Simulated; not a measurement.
Theory: DFT PBE, scalar-relativistic, plane waves, PAW, and for the lanthanide a 4f-in-core norm-conserving potential. All cells share a 690 eV cutoff and Γ-centred k meshes spaced at most about 0.3 Å⁻¹ (about 0.25 or finer for metals, 2π included). No spin polarisation.

Temperature and zero-point effects are left out.

Two relaxed structures of TmZn:

A.

```
CELL_PARAMETERS angstrom
3.51023 0.00000 0.00000
0.00000 3.51023 0.00000
0.00000 0.00000 3.51023
ATOMIC_POSITIONS crystal
Tm 0.50000 0.50000 0.50000
Zn 0.00000 0.00000 0.00000
```

B.

```
CELL_PARAMETERS angstrom
0.00000 2.91008 2.91008
2.91008 0.00000 2.91008
2.91008 2.91008 0.00000
ATOMIC_POSITIONS crystal
Tm 0.00000 0.00000 0.00000
Zn 0.50000 0.50000 0.50000
```

Task: Which is lower in energy, and by how much?

Result: A is lower, by 0.32 eV/atom. A has the caesium chloride type, space group Pm-3m (No. 221), 21.6 Å³/atom and no gap on its mesh; B has the rock salt type, space group Fm-3m (No. 225), 24.6 Å³/atom and no gap. Counting all near atoms (those within 1.25 times the shortest distance at each site; a plus sign parts nearer from farther groups), A has Tm 8+6, Zn 8+6 and B has Tm 6, Zn 6. The denser one is the lower, and pressure would at first widen the difference. In A, Tm is surrounded by 8 Zn at 3.04 Å and 6 Tm at 3.51 Å; around Zn lie 8 Tm at 3.04 Å and 6 Zn at 3.51 Å. In B, Tm has 6 Zn at 2.91 Å and 12 Tm at 4.12 Å; Zn has 6 Tm at 2.91 Å. Origin: A, reached from a Materials Project cell, among other starts; B, invented. Checks on A: no imaginary mode at Γ (other wave vectors untested).

Cells relaxed within their symmetry can be saddle points.

The lanthanide is trivalent by construction, without f bands, f moments or other valences.
